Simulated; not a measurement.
Level of theory: DFT PBE, scalar-relativistic, plane waves, PAW. Settings: cutoff 420 eV, Γ-centred meshes spaced at most about 0.3 Å⁻¹, and about 0.25 Å⁻¹ or finer for metals (2π included), Gaussian smearing. Spin is collinear in cells that carry moments; the others ran without spin or lost their moments.

Each guess is relaxed in cell and atoms at zero pressure, on a coarse mesh first where it starts far from rest and then on a converged one. The steps can't lower the symmetry of the start, but it can rise. Energies are static (0 K, no zero-point motion).

Two unrelaxed guesses for Zn₃CdO:

A.

```yaml
crystal:
  lattice:
    - [2.76824, -3.01182, 0.00000]
    - [2.76824, 3.01182, 0.00000]
    - [0.00000, 0.00000, 5.19825]
  atoms:
    - { symbol: Zn, position: [0.00000, 0.50000, 0.50000] }
    - { symbol: Zn, position: [0.50000, 0.00000, 0.50000] }
    - { symbol: Zn, position: [0.50000, 0.50000, 0.50000] }
    - { symbol: Cd, position: [0.00000, 0.00000, 0.00000] }
    - { symbol: O, position: [0.50000, 0.50000, 0.00000] }
```

B.

```yaml
crystal:
  lattice:
    - [4.18248, 0.00000, 0.00000]
    - [0.00000, 4.18248, 0.00000]
    - [0.00000, 0.00000, 4.18248]
  atoms:
    - { symbol: Zn, position: [0.50000, 0.50000, 0.00000] }
    - { symbol: Zn, position: [0.50000, 0.00000, 0.50000] }
    - { symbol: Zn, position: [0.00000, 0.50000, 0.50000] }
    - { symbol: Cd, position: [0.50000, 0.50000, 0.50000] }
    - { symbol: O, position: [0.00000, 0.00000, 0.00000] }
```

**Question.** Where do they end, and which end is lower?

**Answer.** A ends lower, by 0.84 eV/atom. A: Cmmm at 17.3 Å³/atom → Cmmm at 18.4 Å³/atom; B: Pm-3m at 14.6 Å³/atom → Pm-3m (antiperovskite type) at 25.4 Å³/atom. Counting Cd or Zn atoms around O (for each partner element, those within 1.25 times its shortest distance or 1.15 times the sum of covalent radii, where it is the nearest in units of that sum or under 1.3; a plus sign parts groups by distance over the sum of covalent radii; the shortest distance is added where it exceeds 1.18 times the sum of covalent radii), the end of A has O 2+2 and the end of B has O 12 from 3.6 Å. End of A. Conventional cell: a = 4.982 Å, b = 9.749 Å, c = 3.792 Å. Zn on a site of symmetry 2/m is surrounded by 2 Zn at 2.49 Å and 2 Zn at 2.74 Å; Cd is surrounded by 2 O at 2.49 Å; O has 2 Zn at 1.90 Å and 2 Cd at 2.49 Å; 1 more site not described. End of B. Conventional cell: a = 5.029 Å. Around Zn lie 2 Cd at 2.51 Å, 4 O at 3.56 Å and 8 Zn at 3.56 Å; around Cd lie 6 Zn at 2.51 Å; around O lie 12 Zn at 3.56 Å (long against covalent radii, as for large ions).

Ends held by symmetry can be saddle points. Neither end is the lowest form computed: that has space group R3m (No. 160) and lies 255 meV/atom below the better end. Another magnetic order may lie lower. Some structure types and database cells were kept out of the candidates from the start, so a known form may be missing.
